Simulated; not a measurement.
Steps from a short run of molecular dynamics on a 2×2×2 supercell (16 atoms) of MgO (zincblende), relaxed with r2SCAN; forces from PBEsol in a plane-wave code, 4×4×4 mesh, Fermi-Dirac smearing of 0.069 eV, a Langevin thermostat at fixed volume, set at 800 K. Computed, non-magnetic; the trajectory is short and the cell small, so nothing here is a converged average. The structure comes from a prototype and may be hypothetical.

Cell vectors in Å:
```
0.0000 4.5640 4.5640
4.5640 0.0000 4.5640
4.5640 4.5640 0.0000
```

Question: At 6 fs the positions in Å are
```
Mg   0.010  -0.001  -0.032
O    1.104   1.157   1.167
Mg   2.244   2.265  -0.039
O    3.399   3.430   1.196
Mg   2.282  -0.036   2.290
O    3.456   1.090   3.429
Mg   4.655   2.313   2.272
O    5.707   3.452   3.457
Mg  -0.007   2.243   2.279
O    1.081   3.443   3.403
Mg   2.317   4.590   2.294
O    3.374   5.716   3.394
Mg   2.269   2.306   4.584
O    3.480   3.445   5.742
Mg   4.553   4.570   4.538
O    5.706   5.698   5.685
```
What are the forces, and how far does the free energy (smearing included) lie above that of step 0, with the atoms on their sites?

Answer: 21.4 meV an atom; forces in eV/Å:
```
Mg  -0.394  -0.124   0.719
O    0.552  -0.630  -0.401
Mg   0.338   0.307   1.047
O    0.469  -0.337  -0.625
Mg   0.284   0.743  -0.014
O   -0.374   0.962  -0.226
Mg  -1.173  -0.445   0.089
O    0.018  -0.178  -0.399
Mg   0.055   0.571   0.168
O    0.861  -0.374   0.196
Mg  -0.925  -0.632  -0.453
O    0.466   0.068   0.555
Mg   0.430  -0.154  -0.561
O   -0.733  -0.248  -0.557
Mg  -0.056   0.243   0.425
O    0.180   0.228   0.036
```

Question: At 15 fs the positions in Å are
```
Mg   0.020  -0.020  -0.036
O    1.069   1.148   1.168
Mg   2.213   2.247  -0.076
O    3.379   3.429   1.255
Mg   2.302  -0.060   2.313
O    3.491   1.093   3.387
Mg   4.756   2.324   2.262
O    5.685   3.493   3.459
Mg  -0.034   2.213   2.295
O    1.038   3.439   3.376
Mg   2.319   4.620   2.305
O    3.330   5.725   3.397
Mg   2.255   2.327   4.589
O    3.548   3.471   5.774
Mg   4.526   4.582   4.514
O    5.699   5.704   5.670
```
What are the forces, and how far does the free energy (smearing included) lie above that of step 0, with the atoms on their sites?

Answer: 64.5 meV an atom; forces in eV/Å:
```
Mg  -0.938   0.122   0.823
O    0.885  -0.817  -0.430
Mg   0.155   0.762   2.011
O    0.798  -0.478  -1.144
Mg   0.395   1.355  -0.291
O   -0.376   1.002   0.266
Mg  -2.469  -0.390   0.101
O    0.480  -0.448  -0.333
Mg   0.419   0.715  -0.073
O    1.329  -0.444   0.499
Mg  -1.410  -1.324  -0.884
O    0.765   0.131   0.664
Mg   0.869  -0.241  -0.942
O   -1.526  -0.512  -0.859
Mg   0.074   0.370   0.782
O    0.549   0.196  -0.190
```

Question: At 18 fs the positions in Å are
```
Mg   0.017  -0.027  -0.023
O    1.072   1.134   1.155
Mg   2.212   2.247  -0.070
O    3.373   3.422   1.266
Mg   2.305  -0.056   2.315
O    3.502   1.109   3.369
Mg   4.766   2.322   2.258
O    5.677   3.499   3.452
Mg  -0.042   2.210   2.302
O    1.033   3.434   3.367
Mg   2.303   4.623   2.301
O    3.325   5.716   3.399
Mg   2.253   2.337   4.585
O    3.554   3.480   5.774
Mg   4.518   4.593   4.515
O    5.707   5.708   5.662
```
What are the forces, and how far does the free energy (smearing included) lie above that of step 0, with the atoms on their sites?

Answer: 64.8 meV an atom; forces in eV/Å:
```
Mg  -1.018   0.156   0.553
O    0.771  -0.614  -0.187
Mg   0.091   0.786   1.914
O    0.797  -0.415  -1.248
Mg   0.411   1.370  -0.293
O   -0.370   0.797   0.470
Mg  -2.558  -0.356   0.141
O    0.613  -0.432  -0.186
Mg   0.512   0.597  -0.290
O    1.253  -0.366   0.641
Mg  -1.292  -1.379  -0.841
O    0.683   0.252   0.633
Mg   0.977  -0.244  -0.995
O   -1.566  -0.605  -0.808
Mg   0.182   0.242   0.720
O    0.516   0.210  -0.223
```

Question: At 21 fs the positions in Å are
```
Mg   0.012  -0.033  -0.006
O    1.085   1.119   1.138
Mg   2.216   2.247  -0.061
O    3.372   3.415   1.271
Mg   2.303  -0.041   2.313
O    3.518   1.126   3.364
Mg   4.763   2.319   2.250
O    5.674   3.499   3.439
Mg  -0.046   2.204   2.304
O    1.035   3.426   3.361
Mg   2.281   4.621   2.294
O    3.330   5.706   3.402
Mg   2.253   2.345   4.573
O    3.553   3.482   5.774
Mg   4.510   4.605   4.519
O    5.715   5.714   5.660
```
What are the forces, and how far does the free energy (smearing included) lie above that of step 0, with the atoms on their sites?

Answer: 57.5 meV an atom; forces in eV/Å:
```
Mg  -0.992   0.114   0.234
O    0.602  -0.385   0.083
Mg   0.045   0.816   1.655
O    0.702  -0.325  -1.286
Mg   0.489   1.213  -0.238
O   -0.461   0.578   0.544
Mg  -2.445  -0.260   0.257
O    0.635  -0.330   0.014
Mg   0.560   0.547  -0.472
O    1.072  -0.260   0.734
Mg  -1.014  -1.300  -0.679
O    0.459   0.275   0.504
Mg   1.052  -0.260  -0.893
O   -1.521  -0.610  -0.758
Mg   0.368   0.003   0.634
O    0.450   0.184  -0.333
```

Question: At 33 fs the positions in Å are
```
Mg  -0.032  -0.036   0.078
O    1.178   1.061   1.107
Mg   2.235   2.280   0.026
O    3.395   3.415   1.208
Mg   2.304   0.057   2.309
O    3.556   1.206   3.417
Mg   4.655   2.303   2.221
O    5.688   3.523   3.385
Mg  -0.069   2.172   2.280
O    1.083   3.410   3.362
Mg   2.134   4.584   2.255
O    3.373   5.671   3.398
Mg   2.257   2.374   4.501
O    3.486   3.467   5.746
Mg   4.498   4.651   4.541
O    5.735   5.792   5.663
```
What are the forces, and how far does the free energy (smearing included) lie above that of step 0, with the atoms on their sites?

Answer: 29.7 meV an atom; forces in eV/Å:
```
Mg  -0.073   0.093  -0.940
O   -0.415   0.587   0.441
Mg   0.037   0.426  -0.413
O   -0.393   0.002  -0.474
Mg   0.805  -0.157   0.147
O   -0.819  -0.230   0.290
Mg  -0.720   0.575   0.908
O    0.284  -0.389   0.623
Mg   0.533   0.802  -0.532
O   -0.430  -0.202   0.424
Mg   0.847  -0.264   0.017
O   -0.830   0.338   0.113
Mg   1.117  -0.228   0.149
O   -0.555  -0.222  -0.383
Mg   0.688  -0.771   0.314
O   -0.076  -0.362  -0.685
```

Question: At 42 fs the positions in Å are
```
Mg  -0.077  -0.026   0.118
O    1.246   1.027   1.128
Mg   2.275   2.338   0.055
O    3.398   3.433   1.111
Mg   2.307   0.116   2.328
O    3.542   1.253   3.485
Mg   4.573   2.308   2.230
O    5.695   3.551   3.355
Mg  -0.075   2.168   2.232
O    1.110   3.415   3.393
Mg   2.041   4.536   2.218
O    3.376   5.666   3.369
Mg   2.280   2.401   4.449
O    3.409   3.441   5.685
Mg   4.514   4.634   4.555
O    5.761   5.815   5.646
```
What are the forces, and how far does the free energy (smearing included) lie above that of step 0, with the atoms on their sites?

Answer: 59.6 meV an atom; forces in eV/Å:
```
Mg   1.272   0.727  -1.469
O   -1.249   1.561  -0.385
Mg  -0.619  -0.757  -1.570
O   -0.824  -0.292   1.125
Mg   1.162  -1.144   0.390
O   -0.513  -0.656  -0.377
Mg   0.546   0.671   0.481
O    0.052  -0.673   0.920
Mg   0.264   0.710  -0.107
O   -1.484  -0.217  -0.227
Mg   1.822   0.673   0.239
O   -0.769   0.152   0.227
Mg   0.537  -0.442   1.078
O    0.459   0.291   0.362
Mg   0.222  -0.291  -0.263
O   -0.877  -0.312  -0.425
```

Time and hardware: the PBEsol dynamics run behind this (16 atoms in its input) took 6.7 min of wall time on 4 threads (processor not recorded). Launch command: `dft run input.yaml --threads 4 --pin off --max-ram 3686MiB --backend cpu --events-out ev --progress --plain --runs-dir out`. The program was a development build.
